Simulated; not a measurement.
# Preparing CdS (P6_3mc) as a host crystal

Before any defect goes in: CdS (P6_3mc) at rest, and how it screens a charge.

Main program and level: unnamed code; plane-wave PAW DFT, r2SCAN; relaxation of the host's cell and atoms; PAW set soft_1, in the first sound run; inputs show where later runs differ.

## Step 1: Set-up

The structure is hexagonal, space group P6_3mc (No. 186). The conventional cell has a = 4.169 Å, b = 4.169 Å, c = 6.780 Å, α = 90.00°, β = 90.00°, γ = 120.00°. Nearest to Cd lie 4 S at 2.55 Å. Nearest to S lie 4 Cd at 2.55 Å. Farther neighbours and most contacts between anions are not listed.

## Step 2: Host cell relaxation

Lattice and positions are set free, within the symmetry that the program keeps.

cell/input.yaml

```yaml
crystal:
  lattice:
    - [4.1688381, 0.0, 0.0]
    - [-2.084419, 3.6103197, 0.0]
    - [0.0, 0.0, 6.7796174]
  atoms:
    - { symbol: Cd, position: [0.66666667, 0.33333333, 0.50022437] }
    - { symbol: Cd, position: [0.33333333, 0.66666667, 0.00022437] }
    - { symbol: S, position: [0.66666667, 0.33333333, 0.87677563] }
    - { symbol: S, position: [0.33333333, 0.66666667, 0.37677563] }
basis:
  ecutwfc: 500
  xc_grid: 2
hamiltonian:
  xc: r2scan
  pseudopotentials: { kind: paw, paw: { folder: soft_1 } }
kpoints:
  mp_grid: { grid: [8, 8, 4] }
scf:
  occupations: { method: fixed }
  max_iter: 100
relax:
  f_tol: 0.005
  max_steps: 60
  cell: {}
output:
  forces: true
  stress: true
checkpoint:
  write: "../cell.run"
  compress: false
  write_wavefunctions: false
  write_every: 100000
```

Run with:

```
> dft run input.yaml --threads 32 --pin off --max-ram 56524MiB --backend cuda --events-out ev --progress --plain --runs-dir out --max-vram 78GiB
```

Numbers of over 12 decimals in the logs are rounded to 6 here.

Output:

```text
Engine: dft, aarch64-unknown-linux-gnu
[...]
Pseudopotential: Cd, paw, valence charge 20, recommended cutoff 500 eV (meta_gga), soft_1/Cd.paw
Pseudopotential: S, paw, valence charge 6, recommended cutoff 500 eV (meta_gga), soft_1/S.paw
Functional definition: r2SCAN
[...]
Crystal: 4 atoms, lattice volume = 102.039 Å³
Basis set: ecut = 500 eV, 2611 PW (Γ), exchange–correlation on 64×64×100 points (8 copies of the dense FFT grid, shifted against one another)
Bands: 32, of which v1, the nominal top of the filled ones, is band 26 counted from 1 (25 counted from 0)
[...]
Space group: P63mc (ITA 186), of the structure as read, at distance tolerance 4.7e-5 Å
k-points: 30 of 256 (time reversal used)
[...]
Functional: x = r2scan, c = r2scan; τ floored in thin density (d = 2e-4 eV/Å³)
[...]
SCF 3 converged in 5 iterations: F = -18351.350688 eV  dr2 = 3.43e-11
relax step   3: F+E_penalty+E_count = -18351.35068849 eV  Δ(F+E_penalty+E_count) = +1.658e-4 eV  max|allowed force component| = 3.065e-3 eV/Å  Δτ_max = 0.0000 Å  P = +0.026 GPa  Ω = 101.615 Å³  stress [...]
basis re-selected at this cell: Δ(F+E_penalty+E_count) = +1.658e-4 eV, ΔP = -0.000 GPa vs the last step (what re-selecting the basis moved, of the pressure what is left beyond the Pulay correction tha [...]
SCF converged after 5 iterations
Free energy (F): -18351.350688 eV
[...]
Fermi energy:    6.310357 eV
--- Per-component energies (eV) ---
[...]
--- Forces (eV/Å), atoms counted from 1 ---
[...]
--- Stress (GPa, compression-positive) ---
        0.022389       0.000000       0.000000
        0.000000       0.022389      -0.000000
        0.000000       0.000000       0.032051
  P = ⅓ Tr σ = 0.0256 GPa (0.256 kbar)
--- Band table (eV; the first three rows and the last of 30) ---
[...]
--- Relaxed structure (2 steps of the walk, 2 accepted, 1 SCFs on fresh bases) ---
[...]
```

It took 2.3 s on 1 × NVIDIA GB200 with 32 threads of Arm Neoverse V2, shared host; peak memory 1.1 GiB.

Step by step:

```tsv
step	energy less that of the first step (eV)	largest force component (eV/Å)	pressure (GPa)	volume (Å³)
1	0.0000	0.0064	-0.22	102.04
2	-0.0004	0.0031	0.03	101.62
3*	-0.0003	0.0031	0.03	101.62
```

Relaxation steps marked * repeat the geometry before them on a plane-wave basis chosen anew for their cell, so energy and pressure can jump there.

```tsv
conventional cell, symmetrised	before	after	change
a (Å)	4.169	4.164	-0.1 %
b (Å)	4.169	4.164	-0.1 %
c (Å)	6.780	6.768	-0.2 %
volume (Å³/atom)	25.51	25.40	-0.4 %
```

The relaxed structure:

```xyz
4
Lattice="4.1639 0.0000 0.0000 -2.0819 3.6060 0.0000 0.0000 0.0000 6.7675" Properties=species:S:1:pos:R:3 pbc="T T T"
Cd    2.0819    1.2020    3.3845
Cd    0.0000    2.4040    0.0007
S     2.0819    1.2020    5.9344
S     0.0000    2.4040    2.5506
```

Numbers from this step:

| Item | Value |
| --- | --- |
| pressure | 0.02561 GPa |

The cell shrank by 0.4 % in volume.

## Step 3: Dielectric tensors of the host

The response to a uniform electric field gives the electronic dielectric tensor.

This step: plane-wave PAW DFPT, PBEsol; dielectric tensors, Born charges and zone-centre modes of the host; PAW set soft_1.

eps/input.yaml

```yaml
crystal:
  lattice:
    - [4.163892714, -2.88e-08, 0.0]
    - [-2.081946332, 3.6060368833, 0.0]
    - [0.0, 0.0, 6.7675079654]
  atoms:
    - { symbol: Cd, position: [0.6666666667, 0.3333333333, 0.5001052249] }
    - { symbol: Cd, position: [0.3333333333, 0.6666666667, 0.0001052249] }
    - { symbol: S, position: [0.6666666667, 0.3333333333, 0.8768947751] }
    - { symbol: S, position: [0.3333333333, 0.6666666667, 0.3768947751] }
basis:
  ecutwfc: 420
hamiltonian:
  xc: pbesol
  pseudopotentials: { kind: paw, paw: { folder: soft_1 }, xc_functional: pbe }
kpoints:
  mp_grid: { grid: [7, 7, 4] }
scf:
  occupations: { method: fixed }
  max_iter: 100
phonons:
  method: dfpt
  dielectric: true
  rigid_motions: translations
```

Output:

```text
[...]
Crystal: 4 atoms, lattice volume = 101.615 Å³
Basis set: ecut = 420 eV, 1985 PW (Γ), exchange–correlation on 60×60×96 points (8 copies of the dense FFT grid, shifted against one another)
Bands: 32, of which v1, the nominal top of the filled ones, is band 26 counted from 1 (25 counted from 0)
[...]
k-points: 60 of 196 (irreducible under 2 space group operations, time reversal used)
[...]
SCF iter   1: F=—  HF=-18140.677790 eV  |F-HF|=—  |Δ(HF+E_count)|=         —  Δρ=2.53e-2  dr2=4.98e-1  ethr=3.10e-3  ⟨swp⟩=4.9  Hψ=6750  notcnv=0  defer=238
[...]
k-points: 90
[...]
SCF iter   3: F=—  HF=-18140.552348 eV  |F-HF|=—  |Δ(HF+E_count)|=   1.65e-6  Δρ=1.68e-5  dr2=1.75e-7  ethr=4.23e-9
SCF iter   4: F=-18140.552349 eV  HF=-18140.552349 eV  |F-HF|=3.61e-8  |Δ(HF+E_count)|=   4.79e-8  Δρ=4.27e-6  dr2=3.57e-8  ethr=3.36e-10
SCF 1 converged in 4 iterations: F = -18140.552349 eV  dr2 = 3.57e-8
[...]
WARN: field response: ε∞ stands inside a basis, on 10×10×6 points; the force constants stand on the 7×7×4 k-mesh, whose period is 8.95 times the interband length at k = (0.0000, 0.0000, 0.0000), direc [...]
SCF converged after 10 iterations
Free energy (F): -18140.570082 eV
[...]
Fermi energy:    6.468996 eV
[...]
--- Band table (eV; the first three rows and the last of 60) ---
[...]
--- Phonons (Γ-DFPT): 4 representative perturbations + reference (Σ response iterations 22) ---
  k mesh reduced under 2 symmetry operations, with k and −k counted as one. Each operation leaves every solved perturbation unchanged. A smaller set is not considered because the run solves the response to a homogeneous field
  ASR residual: 3.106e-5 → 0.000e0 eV/Å²; symmetrization residual: 1.298e-6 eV/Å²
  ASR residual per site (eV/Å²): 6.27e-6 6.27e-6 3.11e-5 3.11e-5
  Γ frequencies (cm⁻¹): 0.00 0.00 0.00 44.57 44.57 129.67 216.93 224.47 224.47 236.52 236.52 283.76
  ε∞ (high-frequency dielectric tensor):
        6.285733    -0.000000     0.000000
        0.000000     6.285733    -0.000000
        0.000000    -0.000000     6.378705
  ε⁰ (static dielectric tensor: ions relaxed, cell fixed):
        9.816362    -0.000000     0.000000
        0.000000     9.816362    -0.000000
        0.000000    -0.000000    10.488063
  ε⁰ − ε∞ (ionic part):
        3.530628    -0.000000     0.000000
       -0.000000     3.530628    -0.000000
        0.000000    -0.000000     4.109357
  softest optical mode at Γ: 44.57 cm⁻¹; the repairs (sum rule, projections) moved no ω² at Γ by more than (0.63 cm⁻¹)²
  Born effective charges Z* (e; rows j = field, columns β = displacement):
    site 0:
         2.14057   -0.00000    0.00000
        -0.00000    2.14057   -0.00000
         0.00000   -0.00000    2.23177
    site 1:
         2.14057   -0.00000    0.00000
        -0.00000    2.14057   -0.00000
         0.00000   -0.00000    2.23177
    site 2:
        -2.14057    0.00000   -0.00000
         0.00000   -2.14057    0.00000
        -0.00000    0.00000   -2.23177
    site 3:
        -2.14057    0.00000   -0.00000
         0.00000   -2.14057    0.00000
        -0.00000    0.00000   -2.23177
  Z* charge neutrality: 7.053e-3 e pre-enforcement
  solved inside a basis spanned on kpoints, on 10×10×6 k-points transformed towards the longest dipole: ε∞ is read to err by 2.5e-2, Z* by 2.4e-2 e (field_mesh: kpoints solves on kpoints); Z* is corrected for what the basis lacks
  optical modes at Γ without the LO–TO term, one row a degenerate level:
      ω (cm⁻¹)  modes    IR ((D/Å)²/amu)
         44.57      2             0.0000
        129.67      1             0.0000
        216.93      1             9.2129
        224.47      2            16.9507
        236.52      2             0.0000
        283.76      1             0.0000
  optical modes at Γ + LO–TO along q̂ = [1.0000, 0.0000, 0.0000]:
      ω (cm⁻¹)  modes    IR ((D/Å)²/amu)
         44.57      2             0.0000
        129.67      1             0.0000
        216.93      1             9.2129
        224.47      1             8.4753
        236.52      2             0.0000
        280.51      1             8.4753
        283.76      1             0.0000
  optical modes at Γ + LO–TO along q̂ = [0.0000, 1.0000, 0.0000]:
      ω (cm⁻¹)  modes    IR ((D/Å)²/amu)
         44.57      2             0.0000
        129.67      1             0.0000
        216.93      1             9.2129
        224.47      1             8.4753
        236.52      2             0.0000
        280.51      1             8.4753
        283.76      1             0.0000
  optical modes at Γ + LO–TO along q̂ = [0.0000, 0.0000, 1.0000]:
      ω (cm⁻¹)  modes    IR ((D/Å)²/amu)
         44.57      2             0.0000
        129.67      1             0.0000
        224.47      2            16.9507
        236.52      2             0.0000
        278.16      1             9.2129
        283.76      1             0.0000
[...]
```

Elapsed: 16 s, on 1 × NVIDIA GB200 with 32 threads; peak memory 2.4 GiB; 2.2 min of CPU time.

Electronic dielectric tensor:

```
6.29 0.00 0.00
0.00 6.29 0.00
0.00 0.00 6.38
```

Static dielectric tensor:

```
 9.82  0.00  0.00
 0.00  9.82  0.00
 0.00  0.00 10.49
```

The principal values of the electronic dielectric tensor are 6.29, 6.29 and 6.38. The principal values of the static dielectric tensor are 9.82, 9.82 and 10.49.

## Step 4: Primitive cell on a dense mesh

A dense mesh gives the host's converged energy, against which the supercell's sampling is tested.

This step: plane-wave PAW DFT, r2SCAN; single point of the host's primitive cell on a dense mesh; PAW set soft_1.

dense/input.yaml

```yaml
crystal:
  lattice:
    - [4.163892714, -2.88e-08, 0.0]
    - [-2.081946332, 3.6060368833, 0.0]
    - [0.0, 0.0, 6.7675079654]
  atoms:
    - { symbol: Cd, position: [0.6666666667, 0.3333333333, 0.5001052249] }
    - { symbol: Cd, position: [0.3333333333, 0.6666666667, 0.0001052249] }
    - { symbol: S, position: [0.6666666667, 0.3333333333, 0.8768947751] }
    - { symbol: S, position: [0.3333333333, 0.6666666667, 0.3768947751] }
basis:
  ecutwfc: 500
  xc_grid: 2
hamiltonian:
  xc: r2scan
  pseudopotentials: { kind: paw, paw: { folder: soft_1 } }
kpoints:
  mp_grid: { grid: [8, 8, 4] }
scf:
  occupations: { method: fermi_dirac, width: 0.01 }
  max_iter: 80
```

Output:

```text
[...]
Crystal: 4 atoms, lattice volume = 101.615 Å³
Basis set: ecut = 500 eV, 2575 PW (Γ), exchange–correlation on 64×64×100 points (8 copies of the dense FFT grid, shifted against one another)
Bands: 30, of which v1, the nominal top of the filled ones, is band 26 counted from 1 (25 counted from 0)
[...]
k-points: 30 of 256 (time reversal used)
[...]
SCF iter   2: F=—  HF=-18351.301007 eV  |F-HF|=—  |Δ(HF+E_count)|=   2.54e-2  Δρ=1.59e-2  dr2=2.04e-1  dr2_τ=1.80e-2  ethr=1.50e-3  ⟨swp⟩=3.0  Hψ=1802  notcnv=0
[...]
SCF iter   7: F=—  HF=-18351.350688 eV  |F-HF|=—  |Δ(HF+E_count)|=   2.62e-6  Δρ=1.28e-5  dr2=1.67e-7  dr2_τ=2.93e-9  ethr=6.27e-9  ⟨swp⟩=2.0  Hψ=1438  notcnv=0
SCF iter   8: F=-18351.350688 eV  HF=-18351.350688 eV  |F-HF|=1.94e-9  |Δ(HF+E_count)|=   9.48e-8  Δρ=3.19e-6  dr2=9.50e-9  dr2_τ=3.13e-10  ethr=1.95e-10  ⟨swp⟩=3.0  Hψ=2150  notcnv=0
SCF 1 converged in 8 iterations: F = -18351.350688 eV  dr2 = 9.50e-9
[...]
SCF converged after 8 iterations
Free energy (F): -18351.350688 eV
[...]
Fermi energy:    7.127708 eV
[...]
```

Elapsed: 1.7 s, on 1 × NVIDIA GB200 with 32 threads; peak memory 1.1 GiB; 2.8 s of CPU time.

The column dr2 measures how far the density is from self-consistency, as an energy; F and HF (Harris–Foulkes) agree once it is small.

## Step 5: Self-consistent run

This step: plane-wave PAW DFT, r2SCAN; single point of the defect-free supercell, a test of its k-points; PAW set soft_1.

System of this step: CdS (P6_3mc). The cell holds 72 atoms: 36 Cd and 36 S. Cell: a = 12.492 Å, b = 12.492 Å, c = 13.535 Å, α = 90.0°, β = 90.0°, γ = 120.0°.

pristine.sampling/input.yaml

```yaml
crystal:
  lattice:
    - [12.4916781419, -8.65e-08, 0.0]
    - [-6.245838996, 10.81811065, 0.0]
    - [0.0, 0.0, 13.5350159308]
  atoms:
    - { symbol: Cd, position: [0.2222222222, 0.1111111111, 0.2500526124] }
    - { symbol: Cd, position: [0.1111111111, 0.2222222222, 5.26124e-05] }
    - { symbol: S, position: [0.2222222222, 0.1111111111, 0.4384473876] }
    - { symbol: S, position: [0.1111111111, 0.2222222222, 0.1884473876] }
    - { symbol: Cd, position: [0.2222222222, 0.1111111111, 0.7500526124] }
    - { symbol: Cd, position: [0.1111111111, 0.2222222222, 0.5000526124] }
    - { symbol: S, position: [0.2222222222, 0.1111111111, 0.9384473876] }
    - { symbol: S, position: [0.1111111111, 0.2222222222, 0.6884473876] }
    - { symbol: Cd, position: [0.2222222222, 0.4444444444, 0.2500526124] }
    - { symbol: Cd, position: [0.1111111111, 0.5555555556, 5.26124e-05] }
    - { symbol: S, position: [0.2222222222, 0.4444444444, 0.4384473876] }
    - { symbol: S, position: [0.1111111111, 0.5555555556, 0.1884473876] }
    - { symbol: Cd, position: [0.2222222222, 0.4444444444, 0.7500526124] }
    - { symbol: Cd, position: [0.1111111111, 0.5555555556, 0.5000526124] }
    - { symbol: S, position: [0.2222222222, 0.4444444444, 0.9384473876] }
    - { symbol: S, position: [0.1111111111, 0.5555555556, 0.6884473876] }
    - { symbol: Cd, position: [0.2222222222, 0.7777777778, 0.2500526124] }
    - { symbol: Cd, position: [0.1111111111, 0.8888888889, 5.26124e-05] }
    - { symbol: S, position: [0.2222222222, 0.7777777778, 0.4384473876] }
    - { symbol: S, position: [0.1111111111, 0.8888888889, 0.1884473876] }
    - { symbol: Cd, position: [0.2222222222, 0.7777777778, 0.7500526124] }
    - { symbol: Cd, position: [0.1111111111, 0.8888888889, 0.5000526124] }
    - { symbol: S, position: [0.2222222222, 0.7777777778, 0.9384473876] }
    - { symbol: S, position: [0.1111111111, 0.8888888889, 0.6884473876] }
    - { symbol: Cd, position: [0.5555555556, 0.1111111111, 0.2500526124] }
    - { symbol: Cd, position: [0.4444444444, 0.2222222222, 5.26124e-05] }
    - { symbol: S, position: [0.5555555556, 0.1111111111, 0.4384473876] }
    - { symbol: S, position: [0.4444444444, 0.2222222222, 0.1884473876] }
    - { symbol: Cd, position: [0.5555555556, 0.1111111111, 0.7500526124] }
    - { symbol: Cd, position: [0.4444444444, 0.2222222222, 0.5000526124] }
    - { symbol: S, position: [0.5555555556, 0.1111111111, 0.9384473876] }
    - { symbol: S, position: [0.4444444444, 0.2222222222, 0.6884473876] }
    - { symbol: Cd, position: [0.5555555556, 0.4444444444, 0.2500526124] }
    - { symbol: Cd, position: [0.4444444444, 0.5555555556, 5.26124e-05] }
    - { symbol: S, position: [0.5555555556, 0.4444444444, 0.4384473876] }
    - { symbol: S, position: [0.4444444444, 0.5555555556, 0.1884473876] }
    - { symbol: Cd, position: [0.5555555556, 0.4444444444, 0.7500526124] }
    - { symbol: Cd, position: [0.4444444444, 0.5555555556, 0.5000526124] }
    - { symbol: S, position: [0.5555555556, 0.4444444444, 0.9384473876] }
    - { symbol: S, position: [0.4444444444, 0.5555555556, 0.6884473876] }
    - { symbol: Cd, position: [0.5555555556, 0.7777777778, 0.2500526124] }
    - { symbol: Cd, position: [0.4444444444, 0.8888888889, 5.26124e-05] }
    - { symbol: S, position: [0.5555555556, 0.7777777778, 0.4384473876] }
    - { symbol: S, position: [0.4444444444, 0.8888888889, 0.1884473876] }
    - { symbol: Cd, position: [0.5555555556, 0.7777777778, 0.7500526124] }
    - { symbol: Cd, position: [0.4444444444, 0.8888888889, 0.5000526124] }
    - { symbol: S, position: [0.5555555556, 0.7777777778, 0.9384473876] }
    - { symbol: S, position: [0.4444444444, 0.8888888889, 0.6884473876] }
    - { symbol: Cd, position: [0.8888888889, 0.1111111111, 0.2500526124] }
    - { symbol: Cd, position: [0.7777777778, 0.2222222222, 5.26124e-05] }
    - { symbol: S, position: [0.8888888889, 0.1111111111, 0.4384473876] }
    - { symbol: S, position: [0.7777777778, 0.2222222222, 0.1884473876] }
    - { symbol: Cd, position: [0.8888888889, 0.1111111111, 0.7500526124] }
    - { symbol: Cd, position: [0.7777777778, 0.2222222222, 0.5000526124] }
    - { symbol: S, position: [0.8888888889, 0.1111111111, 0.9384473876] }
    - { symbol: S, position: [0.7777777778, 0.2222222222, 0.6884473876] }
    - { symbol: Cd, position: [0.8888888889, 0.4444444444, 0.2500526124] }
    - { symbol: Cd, position: [0.7777777778, 0.5555555556, 5.26124e-05] }
    - { symbol: S, position: [0.8888888889, 0.4444444444, 0.4384473876] }
    - { symbol: S, position: [0.7777777778, 0.5555555556, 0.1884473876] }
    - { symbol: Cd, position: [0.8888888889, 0.4444444444, 0.7500526124] }
    - { symbol: Cd, position: [0.7777777778, 0.5555555556, 0.5000526124] }
    - { symbol: S, position: [0.8888888889, 0.4444444444, 0.9384473876] }
    - { symbol: S, position: [0.7777777778, 0.5555555556, 0.6884473876] }
    - { symbol: Cd, position: [0.8888888889, 0.7777777778, 0.2500526124] }
    - { symbol: Cd, position: [0.7777777778, 0.8888888889, 5.26124e-05] }
    - { symbol: S, position: [0.8888888889, 0.7777777778, 0.4384473876] }
    - { symbol: S, position: [0.7777777778, 0.8888888889, 0.1884473876] }
    - { symbol: Cd, position: [0.8888888889, 0.7777777778, 0.7500526124] }
    - { symbol: Cd, position: [0.7777777778, 0.8888888889, 0.5000526124] }
    - { symbol: S, position: [0.8888888889, 0.7777777778, 0.9384473876] }
    - { symbol: S, position: [0.7777777778, 0.8888888889, 0.6884473876] }
basis:
  ecutwfc: 500
  xc_grid: 2
hamiltonian:
  xc: r2scan
  pseudopotentials: { kind: paw, paw: { folder: soft_1 } }
kpoints:
  mp_grid: { grid: [1, 1, 1], shift: [0.25, 0.25, 0.25] }
scf:
  occupations: { method: fermi_dirac, width: 0.01 }
  max_iter: 80
```

Output:

```text
[...]
Crystal: 72 atoms, lattice volume = 1829.073 Å³
Basis set: ecut = 500 eV, 46549 PW (Γ), exchange–correlation on 192×192×200 points (8 copies of the dense FFT grid, shifted against one another)
Bands: 540, of which v1, the nominal top of the filled ones, is band 468 counted from 1 (467 counted from 0)
[...]
k-points: 1
[...]
SCF iter   2: F=—  HF=-330324.219632 eV  |F-HF|=—  |Δ(HF+E_count)|=   3.92e-1  Δρ=1.58e-2  dr2=3.59e0  dr2_τ=3.21e-1  ethr=1.46e-3  ⟨swp⟩=4.0  Hψ=1120  notcnv=0
[...]
SCF iter   7: F=—  HF=-330325.102040 eV  |F-HF|=—  |Δ(HF+E_count)|=   1.39e-2  Δρ=9.76e-6  dr2=2.22e-6  dr2_τ=7.27e-8  ethr=5.23e-9  ⟨swp⟩=2.0  Hψ=796  notcnv=0  defer=68
SCF iter   8: F=-330325.102042 eV  HF=-330325.102042 eV  |F-HF|=2.91e-8  |Δ(HF+E_count)|=   1.57e-6  Δρ=2.30e-6  dr2=1.04e-7  dr2_τ=5.17e-9  ethr=1.07e-10  ⟨swp⟩=3.0  Hψ=1299  notcnv=0
SCF 1 converged in 8 iterations: F = -330325.102042 eV  dr2 = 1.04e-7
[...]
SCF converged after 8 iterations
Free energy (F): -330325.102042 eV
[...]
Fermi energy:    7.547525 eV
[...]
```

It took 2.4 s on 1 × NVIDIA GB200 with 32 threads; peak memory 1.5 GiB.

This step gave:

* energy over dense mesh: -0.01097 eV/atom

(Part 1 of 2 ends here.)

[Logs are printed without paths, hosts, clocks, repeated set-up lines and the standing remarks that a program may print on its own settings, such as how far it seeks lower states.]

[Hosts, paths, dates, database ids (printed as entryN), source tags and the programs' standing remarks are cut or masked in the printed files.]

[Runs of the host that timed out are not shown.]

[For some hosts the program warned that the k-mesh of the response run may be too coarse for force constants and the static dielectric constant; such warnings are not always shown.]
